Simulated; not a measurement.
A trial structure of Ba3As2 was built thus: random cell by space group and Wyckoff sites (P6_3/mmc, No. 194). Lengths were set from tabulated atomic sizes, so they are only a guess.

```xyz
10
Lattice="5.3199 0.0000 0.0000 -2.6599 4.6071 0.0000 0.0000 0.0000 13.1757" Properties=species:S:1:pos:R:3 pbc="T T T"
Ba    0.0000    3.0714   13.1633
Ba    0.0000    3.0714    6.6003
Ba    2.6599    1.5357    0.0125
Ba    2.6599    1.5357    6.5754
Ba    0.0000    3.0714    3.2939
Ba    2.6599    1.5357    9.8818
As    0.0000    0.0000    1.5361
As    0.0000    0.0000    5.0518
As    0.0000    0.0000   11.6396
As    0.0000    0.0000    8.1240
```

Level of theory: DFT PBE, scalar-relativistic, plane waves, PAW. Cutoff 420 eV, Gaussian smearing, Γ-centred meshes. Cell and atoms relax first on a coarse mesh, the cell is then made exact in the group found at 0.06 to 0.08 Å, and last on a converged mesh; the steps can't lower the symmetry of their start. No spin polarisation.

A guess keeps its type if space group and coordination stay and the shape of the cell changes little (axis ratios within about 15 %, angles within 6°); the volume may change.

Problem. Does it keep its structure type, or change into something else?

Solution. It doesn't keep its type. The symmetry stays P6_3/mmc (No. 194). The volume per atom grows by 39.0 %, from 32.3 to 44.9 Å³. The shortest distance goes from 3.07 Å (As–As and Ba–Ba) to 3.14 Å (Ba–As). The ratio c/a of the conventional cell changes by a factor of 1.82. Counting neighbours within 15 % of an atom's shortest distance, the start has As 8, Ba 8/10 and the end As 6, Ba 3/6. In detail, at the end Ba on a site of symmetry 3m has 3 As at 3.14 Å; Ba on a site of symmetry -6m2 has 6 As at 3.50 Å; around As lie 3 Ba at 3.14 Å and 3 Ba at 3.50 Å.

```yaml
crystal:
  lattice:
    - [4.86490, 0.00000, 0.00000]
    - [-2.43245, 4.21313, 0.00000]
    - [0.00000, 0.00000, 21.89825]
  atoms:
    - { symbol: Ba, position: [0.33333, 0.66667, 0.90944] }
    - { symbol: Ba, position: [0.33333, 0.66667, 0.59056] }
    - { symbol: Ba, position: [0.66667, 0.33333, 0.09056] }
    - { symbol: Ba, position: [0.66667, 0.33333, 0.40944] }
    - { symbol: Ba, position: [0.33333, 0.66667, 0.25000] }
    - { symbol: Ba, position: [0.66667, 0.33333, 0.75000] }
    - { symbol: As, position: [0.00000, 0.00000, 0.15482] }
    - { symbol: As, position: [0.00000, 0.00000, 0.34518] }
    - { symbol: As, position: [0.00000, 0.00000, 0.84518] }
    - { symbol: As, position: [0.00000, 0.00000, 0.65482] }
```

Energies over the elements count from the elements' standard structures at the same level, with no fitted energy shifts.

Problem. At what energy does it end?

Solution. −0.96 eV/atom.

The last run used a 6×6×2 mesh (in the run's order of axes) for its 10-atom cell and Gaussian smearing of 0.10 eV. The reference form of As is held partly by dispersion forces, which this level lacks. Symmetry constrained the relaxation, so the result can be a saddle point. Another cell of the same search, in P-3m1, lies 121 meV/atom lower, so this cell isn't the stable form at this level.

In counts of neighbours, a slash parts the counts of unlike sites.

Time and hardware: 4 of the runs behind this (PBE cell relaxation; inputs of 5 to 10 atoms) needed 39 s to 9.5 min of wall time each, on one thread of Intel Xeon Platinum 8259CL (Skylake/Cascade Lake). Launch command: `dft run input.yaml --threads 1 --pin off --max-ram 2560MiB --backend cpu --events-out ev --progress --plain --runs-dir out`. The hosts were shared with other jobs. The program was a development build.
